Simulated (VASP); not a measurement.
## CdI2: single point with PBE

Crystal: CdI2.

```
Cd I
1.0
     0.00000    3.82583    3.82583
     3.82583    0.00000    3.82583
     3.82583    3.82583    0.00000
Cd I
1 2
Direct
  0.00000 0.00000 0.00000
  0.25000 0.25000 0.25000
  0.75000 0.75000 0.75000
```

The cell comes from a database or a generator and needn't be the stable form of this composition.

```json
{
  "Program": "VASP 6.6.1",
  "Task": "single point",
  "Functional": "PBE",
  "Potentials or basis": "VASP PAW PBE potentials, release 64 (Cd, I)",
  "Cutoff": "520 eV",
  "k mesh": "11 × 11 × 11",
  "Occupations": "fermi-dirac, width 0.08 eV",
  "Spin": "no spin polarisation",
  "Dipole correction": "no",
  "Further INCAR settings": "ALGO = Fast; EDIFF = 1e-07; NBANDS = 20"
}
```

```yaml
Pressure: 0.1 GPa
Band_gap_on_the_k_mesh: none (metal or under the smearing width)
```

Levels at points of the mesh, in eV from the Fermi level:
| k point | band 11 | band 12 | band 13 | band 14 | band 15 | band 16 |
| --- | --- | --- | --- | --- | --- | --- |
| (0.00, 0.00, 0.00) | -1.11 | -1.11 | -1.11 | -0.84 | 3.15 | 3.15 |

It took 53 s on 1 thread of Intel(R) Xeon(R) 6975P-C (Granite Rapids), with other jobs on the host, peak memory 0.31 GiB.

Spin-orbit coupling is left out, which matters for the levels of I.
